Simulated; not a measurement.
# MoSi2-type PbCl2

Level of theory: DFT, PBE, scalar-relativistic, no spin polarisation; plane waves to 420 eV with PAW datasets, 14×14×14 k-mesh, Gaussian smearing of 0.05 eV; PAW files: the program's generated set soft_2.

```cif
data_structure
_symmetry_space_group_name_H-M 'I4/mmm'
_symmetry_Int_Tables_number 139
_cell_length_a 3.6900
_cell_length_b 3.6900
_cell_length_c 13.5994
_cell_angle_alpha 90.000
_cell_angle_beta 90.000
_cell_angle_gamma 90.000
_cell_volume 185.18
loop_
_atom_site_label
_atom_site_type_symbol
_atom_site_symmetry_multiplicity
_atom_site_Wyckoff_symbol
_atom_site_fract_x
_atom_site_fract_y
_atom_site_fract_z
_atom_site_occupancy
Pb1 Pb 2 a 0.00000 0.00000 0.00000 1
Cl1 Cl 4 e 0.00000 0.00000 0.37993 1
```

This is a trial structure; measured cells of the compound in the Crystallography Open Database are in space group Pnma.

The cell above was scaled in volume, and shape and atoms were relaxed at each volume within its symmetry. Energies are counted from the cell above.

```tsv
V (Å³/atom)	ΔE (meV/atom)	P (GPa)	gap on the mesh (eV)
29.17	?	?	?
29.63	0.5	0.15	3.07
30.25	0.1	0.09	3.08
30.86	0.0	0.00	3.09
31.48	0.1	-0.06	3.10
32.10	0.3	-0.08	3.11
33.02	0.7	-0.10	3.13
33.95	1.2	-0.10	3.14
```

Problem. Fill in the withheld row.

Solution. ΔE (meV/atom): 1.0, P (GPa): 0.21, gap on the mesh (eV): 3.06.

Problem. Can a bulk modulus be trusted from these points?

Solution. No. The energies are smooth (scatter 0.01 meV/atom), but the fit's B0′ of 17.3 is out of the usual range: the curve is too flat or too lopsided over this range, as for soft or weakly bound crystals, and a third-order form can't fix it.

Kohn–Sham gaps of semilocal functionals lie under measured ones, often by a third or more. Scalar-relativistic only: spin–orbit splittings of the heavy atoms' levels are missing. The structure is layered, and this functional has no dispersion term, so the layers' spacing is poorly fixed, often too long, and so is what hangs on it.

Wall times with 3 atoms in the input, where recorded: PBE fixed-volume relaxation (7 runs), 39 to 56 s each; PBE single point, 48 s. They ran on 2 threads of Arm Neoverse V2. Launch command: `dft run input.yaml --threads 2 --pin off --max-ram 2662MiB --backend cpu --events-out ev --progress --plain --runs-dir out`. The times give a sense of scale, and aren't a controlled comparison. The hosts were shared, so the times are rough. The program was a development build.
